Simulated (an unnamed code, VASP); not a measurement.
## Ti2Ni in VASP and in the unnamed code

```xyz
3
Lattice="0.0000 2.8593 2.8593 2.8593 0.0000 2.8593 2.8593 2.8593 0.0000" Properties=species:S:1:pos:R:3 pbc="T T T"
Ni    0.0000    0.0000    0.0000
Ti    1.4297    1.4297    1.4297
Ti    4.2890    4.2890    4.2890
```

The cell was built by a generator and needn't be a form met in nature.

Alike in both runs: task single point; functional PBE; k mesh 5 × 5 × 5; occupations methfessel-paxton of order 1, width 0.001 eV; no spin polarisation.

|  | VASP | unnamed code |
| --- | --- | --- |
| version | VASP 6.6.1 | unnamed code |
| potentials or method | VASP PAW PBE potentials, release 64 (Ni, Ti_sv) | PAW plane waves |
| plane-wave cutoff (eV) | 520 | 420 |
| valence electrons in the cell | 34 | 42 |

|  | VASP | unnamed code | unnamed code less VASP |
| --- | --- | --- | --- |
| gap on the k mesh at the Fermi level (eV) | none | 0.09 | - |
| pressure (GPa) | 8.9 | 9.3 | +0.41 |

A gap of «none» marks a metal or a gap that the smearing closes. The two sets of potentials don't hold the same shells in valence.

Caveats: the k mesh is coarse (spacing up to 0.38 Å⁻¹), so the values aren't converged. Spin polarisation is off, so any magnetic state and its effect on volume and gap are missing.

How long it took:

|  | VASP | unnamed code |
| --- | --- | --- |
| wall time | not given | 1.4 s |
| run on | 1 core | 1 thread |
| processor | AMD EPYC 9R45 (Zen 5) | Intel Xeon Platinum 8259CL (Skylake/Cascade Lake) |
| launch command | `mpirun -np 1 vasp_std > vasp.out` | `dft run input.yaml --threads 1 --pin off --max-ram 2560MiB --backend cpu --events-out ev --progress --plain --runs-dir out` |

Each run was timed once on a shared host, so it is rough. A time includes anything else that the run computed. The unnamed code was a development build. These times show the scale of the cost.
